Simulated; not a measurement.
Structure relaxation of FeCl₃

Theory: DFT PBE, scalar-relativistic, plane waves, PAW. Cutoff 420 eV, Γ-centred k mesh, Gaussian smearing, collinear spin, first started from parallel moments.

The start puts FeCl₃ on the anti-Li3N structure type (P6/mmm, No. 191), with Fe in place of N, Cl in place of Li, at a guessed volume.

```xyz
4
Lattice="5.1570 0.0000 0.0000 -2.5785 4.4661 0.0000 0.0000 0.0000 5.4427" Properties=species:S:1:pos:R:3 pbc="T T T"
Fe    0.0000    0.0000    0.0000
Cl    0.0000    0.0000    2.7214
Cl    0.0000    2.9774    0.0000
Cl    2.5785    1.4887    0.0000
```

Steps on the 6×6×4 mesh (4 atoms). 6 of 6 steps are shown, and the free energy counts from the last. Trial steps that were taken back and renewals of the plane-wave basis can be among the rows.

| step | ΔF (meV/atom) | V (Å³/atom) | P (GPa) |
| --- | --- | --- | --- |
| 1 | 291.3 | 31.34 | -7.10 |
| 2 | 141.6 | 27.88 | -5.87 |
| 3 | 43.5 | 25.23 | -3.96 |
| 4 | 0.4 | 23.15 | -0.81 |
| 5 | -0.9 | 22.76 | -0.02 |
| 6 | 0.0 | 22.76 | -0.02 |

A final relaxation ran on a 12×12×10 mesh. The relaxed crystal, P6/mmm (No. 191):

Space group P6/mmm (No. 191). a = 4.777 Å, b = 4.777 Å, c = 4.607 Å, α = 90.00°, β = 90.00°, γ = 120.00°
| atom | site | symmetry | x | y | z |
| --- | --- | --- | --- | --- | --- |
| Fe | 1a | 6/mmm | 0.0000 | 0.0000 | 0.0000 |
| Cl | 1b | 6/mmm | 0.0000 | 0.0000 | 0.5000 |
| Cl | 2c | -6m2 | 0.3333 | 0.6667 | 0.0000 |

- Volume per atom: 22.77 Å³
- Density: 2.96 g/cm³
- Energy over the elements: -0.31 eV/atom
- Gap on the 12×12×10 mesh: 0 eV (a metal)
- Net moment per atom: 1.10 μB
- Largest site moment: 3.59 μB

Formation energies are uncorrected and refer to the elements' standard structures at the same level (Cl₂ as a molecule).

The final run used a 12×12×10 mesh on its 4-atom cell and 0.10 eV smearing. The k mesh leaves about 4 meV/atom of noise in metals.

Symmetry constrained the relaxation, so the result can be a saddle point.

Cost: 3 runs of about 4.3 core-minutes in all, on Intel Xeon Platinum 8259CL (Skylake/Cascade Lake) (shared hosts).